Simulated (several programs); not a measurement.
Many methods on one cell: CsCl (wurtzite)

Wurtzite CsCl (no longer in that coordination), relaxed with r2SCAN in the unnamed code, was computed with several methods. It is hexagonal, P6_3/mmc (No. 194); a = 5.939 Å, c = 6.954 Å in the conventional setting, 53.10 Å³ an atom. Cs has 5 Cl at 3.43–3.48 Å; Cl has 5 Cs at 3.43–3.48 Å. All values are calculated for a non-magnetic cell, which may be hypothetical.

```yaml
crystal:
  lattice:
    - [5.93878, 0.00000, 0.00000]
    - [-2.96939, 5.14314, 0.00000]
    - [0.00000, 0.00000, 6.95441]
  atoms:
    - { symbol: Cs, position: [0.33333, 0.66667, 0.93749] }
    - { symbol: Cs, position: [0.66667, 0.33333, 0.43749] }
    - { symbol: Cl, position: [0.33333, 0.66667, 0.43751] }
    - { symbol: Cl, position: [0.66667, 0.33333, 0.93751] }
```

Gaps and times are for a single point on this cell; volume and bulk modulus come from each method's own relaxation or energy curve at fixed shape, which is too stiff where a cell has free coordinates or axes. Times are rough, from shared hosts (Arm Neoverse V1; NVIDIA H100 80GB HBM3). A double dagger marks a value from a curve with shape and coordinates held. PM6 (MOPAC), PM7 (MOPAC), GFN1-xTB (tblite), GFN2-xTB (tblite) treat a cluster of cells at its zone centre, which samples few k points: where these miss a band edge, the gap comes out too large for that reason alone. Gaps from k meshes are read at a limited set of points (mesh, symmetry points, PBE's band edges), so each method's own least gap may be somewhat smaller. Force fields have no electrons; where one was fitted to this phase, its volume and modulus reflect the fit. xTB and the PM methods were fitted mostly to molecules, and can miss a solid's gap by electronvolts. Minimal bases can be far off for gaps. Times of the plane-wave ladder aren't listed, since it ran on unlike processors and cards. GLLB-SC's gap includes the derivative discontinuity. G0W0 is at finite bands, cutoff and mesh. d marks a direct gap, i an indirect one (no mark: not told apart), a dash a value that wasn't computed or didn't pass its checks.

```
                               method              kind  gap (eV)  own volume (Å³/atom)  bulk modulus (GPa)  atoms computed  processor time
                  ffield.eim (LAMMPS)       force field         –                     –                   –               4               –
                          PM7 (MOPAC)    semi-empirical      8.43                     –                   –         cluster               –
                          PM6 (MOPAC)    semi-empirical     10.80                     –                   –         cluster               –
                    GFN1-xTB (tblite)     tight binding      3.39                     –                   –         cluster               –
 light PBE (260 eV and a coarse mesh)  light plane-wave    4.48 d                     –                   –               4           1.8 s
                    GFN2-xTB (tblite)     tight binding      3.95                56.90‡                  2‡         cluster               –
                                  PBE         semilocal    4.49 d                 54.02                 10‡               4               –
                       PBE/SZV (CP2K)       small basis    2.68 d                57.79‡                 11‡               4               –
                               r2SCAN         semilocal    5.09 d                 53.10                 11‡               4               –
                      PBE/DZVP (CP2K)       small basis    4.47 d                53.88‡                 11‡               4               –
G0W0@r2SCAN (180 eV screening cutoff)         many-body      7.51                     –                   –               4               –
                       GLLB-SC (GPAW)   model potential      9.55                     –                   –               4               –
               PBE/single zeta (GPAW)       small basis    4.29 d                     –                   –               4               –
   G0W0@PBE (260 eV screening cutoff)         many-body      7.27                     –                   –               4               –
```

Against r2SCAN (5.09 eV) and with closed or daggered gaps left aside, the nearest gap at the points sampled is that of PBE (-0.60 eV) and the farthest that of PM6 (MOPAC) (+5.71 eV). r2SCAN is only a yardstick of convenience: semilocal gaps usually lie below measured ones, which GLLB-SC and hybrids aim to mend.

Volumes against r2SCAN's: PBE +1.7 %.

Runs without a result: ffield.eim (LAMMPS) (relaxation).

The runs are scalar-relativistic, without spin-orbit coupling.
